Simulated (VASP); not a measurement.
Wanted: the native input for a VASP 6.6.1 run.

```
Task                    : density of states
Functional              : PBE
Potentials or basis     : VASP PAW PBE potentials, release 64 (Hg, Se)
Cutoff                  : 520 eV
k mesh                  : 12 × 12 × 12
Occupations             : fermi-dirac, width 0.05 eV
Spin                    : no spin polarisation
Dipole correction       : no
k mesh for the DOS      : 18 × 18 × 18
Occupations for the DOS : tetrahedron
Further INCAR settings  : ALGO = Normal; EDIFF = 1e-06
```

The system is HgSe.

```xyz
2
Lattice="0.0000 2.8974 2.8974 2.8974 0.0000 2.8974 2.8974 2.8974 0.0000" Properties=species:S:1:pos:R:3 pbc="T T T"
Hg    0.0000    0.0000    0.0000
Se    2.8974    2.8974    2.8974
```

Measurements of this composition are mostly on another form, of space group No. 216.

One way to write it, as run:

POSCAR

```
HgSe
1.0
    0.0000000000      2.8973845308      2.8973845308
    2.8973845308      0.0000000000      2.8973845308
    2.8973845308      2.8973845308      0.0000000000
Hg Se
1 1
Direct
    0.0000000000      0.0000000000      0.0000000000
    0.5000000000      0.5000000000      0.5000000000
```

INCAR.step1

```
SYSTEM = HgSe
PREC = Accurate
ENCUT = 520
EDIFF = 1E-6
ISMEAR = -1
SIGMA = 0.05
LREAL = .False.
LASPH = .True.
NELM = 100
ALGO = Normal
ISIF = 2
LWAVE = .False.
LCHARG = .True.
GGA = PE
NBANDS = 16
```

KPOINTS.step1

```
regular mesh
0
Gamma
  12 12 12
  0 0 0
```

INCAR.step2

```
SYSTEM = HgSe
PREC = Accurate
ENCUT = 520
EDIFF = 1E-6
ISMEAR = -5
SIGMA = 0.05
LREAL = .False.
LASPH = .True.
NELM = 100
ALGO = Normal
ISIF = 2
LWAVE = .False.
LCHARG = .False.
GGA = PE
LORBIT = 11
NEDOS = 2001
ICHARG = 11
```

KPOINTS.step2

```
regular mesh
0
Gamma
  18 18 18
  0 0 0
```

Potentials or basis: VASP PAW PBE potentials, release 64 (Hg, Se).

Command:

```bash
$ cat potpaw_PBE.64/Hg/POTCAR potpaw_PBE.64/Se/POTCAR > POTCAR
$ cp INCAR.step1 INCAR
$ cp KPOINTS.step1 KPOINTS
$ mpirun -np 1 vasp_std > vasp.out
$ cp INCAR.step2 INCAR
$ cp KPOINTS.step2 KPOINTS
$ mpirun -np 1 vasp_std > vasp.out
```

Results of the run:

```yaml
Valence_electrons_inside_the_program's_atomic_spheres: Hg 10.38; Se 3.74
```

Wall time 52 s on 1 thread of Intel(R) Xeon(R) 6975P-C (Granite Rapids) (shared host), peak memory 0.27 GiB.
